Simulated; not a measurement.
The elements of this relaxed trial crystal are hidden behind letters.

```
lattice vectors (Å)
   3.8949    0.0000    0.0000
  -1.9474    3.3730    0.0000
   0.0000    0.0000    9.5377
fractional positions
X 0.3333 0.6667 0.3332
X 0.6667 0.3333 0.6665
Z 0.0000 0.0000 0.0001
Q 0.0000 0.0000 0.2505
Q 0.6667 0.3333 0.9162
Q 0.3333 0.6667 0.5834
```

Level of theory: DFT PBE, scalar-relativistic, plane waves, PAW. Plane waves to 420 eV, a 12×12×4 mesh through Γ for the 6-atom cell and 0.02 eV Gaussian smearing; no spin polarisation.

| Item | Value |
| --- | --- |
| Space group | P3m1 (No. 156) |
| Conventional cell | a = 3.895 Å, c = 9.538 Å |
| Volume per atom | 20.88 Å³ |
| Density | 2.87 g/cm³ |
| Energy over the elements | −0.565 eV/atom |
| Gap on the 12×12×4 mesh of the 6-atom cell | 1.61 eV |

Energies are uncorrected and count from the elements' standard states at the same level.

Q: X is a p-block element of period 3, Z is a p-block element of period 4 and Q is a p-block element of period 3. Which elements are they?

A: X = Al, Z = Ga, Q = P, so the formula is Al2GaP3. Density times volume gives a mean mass of 2.87 × 20.88/1.6605 = 36.1 u per atom, and this set has 36.1 u. Al on its first site is surrounded by 4 P at 2.38–2.39 Å; Ga is surrounded by 4 P at 2.39 Å; around P on its first site lie 3 Al at 2.38 Å and 1 Ga at 2.39 Å; 3 more sites not described. Other sets within the hints have nearly the same mass, so mass alone doesn't settle it; this one was computed.

Kohn–Sham gaps at this level usually fall short of measured ones. A later test with randomly moved atoms came back to the same energy, though modes that don't fit the test's cell weren't probed.

Time and hardware: of two of the runs behind this (PBE cell relaxation; inputs of 6 atoms), the shorter took 4.3 s of wall time and the longer 33 s, on one thread of AMD EPYC 9R45 (Zen 5). Launch command: `dft run input.yaml --threads 1 --pin off --max-ram 2560MiB --backend cpu --events-out ev --progress --plain --runs-dir out`. The hosts were shared, so the times are rough. The program was a development build.
